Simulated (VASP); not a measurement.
## BeTe in VASP 6.6.1, single-point calculation

INCAR

```
ISPIN = 2
NBANDS = 11
SIGMA = 0.02
IBRION = -1
ENCUT = 520
LREAL = .FALSE.
LCHARG = .FALSE.
ISYM = -1
ISIF = 2
EDIFF = 1E-7
LMAXMIX = 6
GGA = PE
NELM = 63
PREC = Accurate
MAGMOM = 2 -2
NSW = 0
LASPH = .TRUE.
LWAVE = .FALSE.
ISMEAR = -1
```

KPOINTS

```
KPOINTS created by Atomic Simulation Environment
0
Gamma
4 4 4
0 0 0
```

POSCAR

```
Be Te
 1.0000000000000000
     3.2852999999999999    0.0288000000000000    0.0108000000000000
     0.0288000000000000    3.4397000000000002    0.0378000000000000
     0.0108000000000000    0.0378000000000000    3.1669000000000000
 Be  Te
   1   1
Cartesian
  0.0672248400000000  3.3579992299999999  0.3397397000000000
  1.4137850399999998  1.7552779800000002  1.5066032700000000
```

The recommended PBE PAW datasets give the neutral cell 8 valence electrons.

Command

```
mpirun -np 1 vasp_std
```

OSZICAR

```
N       E                     dE             d eps       ncg     rms          rms(c)
DAV:   1     0.202173255190E+02    0.20217E+02   -0.29481E+03  2816   0.549E+02
DAV:   2    -0.377856525982E+01   -0.23996E+02   -0.23081E+02  3785   0.943E+01
DAV:   3    -0.474946408958E+01   -0.97090E+00   -0.95081E+00  3701   0.190E+01
DAV:   4    -0.475737753976E+01   -0.79135E-02   -0.79089E-02  3483   0.200E+00
DAV:   5    -0.475747850319E+01   -0.10096E-03   -0.10096E-03  3479   0.232E-01    0.956E+00
DAV:   6    -0.530360431684E+01   -0.54613E+00   -0.16497E+00  3056   0.542E+00    0.536E+00
DAV:   7    -0.533025296020E+01   -0.26649E-01   -0.30360E-01  3472   0.218E+00    0.337E+00
DAV:   8    -0.533035306760E+01   -0.10011E-03   -0.40000E-02  3373   0.945E-01    0.828E-01
DAV:   9    -0.533163806434E+01   -0.12850E-02   -0.64387E-03  3304   0.415E-01    0.403E-01
DAV:  10    -0.533184588893E+01   -0.20782E-03   -0.30108E-03  3233   0.218E-01    0.982E-02
DAV:  11    -0.533203322769E+01   -0.18734E-03   -0.57280E-04  3246   0.103E-01    0.503E-02
DAV:  12    -0.533215191327E+01   -0.11869E-03   -0.35836E-04  3282   0.664E-02    0.351E-02
DAV:  13    -0.533218512392E+01   -0.33211E-04   -0.87148E-05  3529   0.368E-02    0.224E-02
DAV:  14    -0.533219739318E+01   -0.12269E-04   -0.20786E-04  3207   0.490E-02    0.153E-02
DAV:  15    -0.533219672905E+01    0.66413E-06   -0.18392E-05  3561   0.211E-02    0.635E-03
DAV:  16    -0.533219822674E+01   -0.14977E-05   -0.85131E-06  3068   0.111E-02    0.261E-03
DAV:  17    -0.533219834815E+01   -0.12141E-06   -0.83372E-07  3541   0.395E-03    0.110E-03
DAV:  18    -0.533219836095E+01   -0.12797E-07   -0.11619E-07  2235   0.162E-03
   1 F= -.53321984E+01 E0= -.53312003E+01  d E =-.199609E-02  mag=     0.1442
```

It converged. Results: pressure 7.1 GPa; largest force 0.63 eV/Å; magnetic moment of the cell 0.14 μB.

These settings aren't sound, so the numbers aren't properties of the crystal.

On sound settings PBE gives a gap of -2.97 eV on its mesh and a pressure of 8.6 GPa for the intended cell.

The run took about 31 s on one core of a shared host (Intel Xeon Platinum 8488C) and held 0.18 GiB at most.
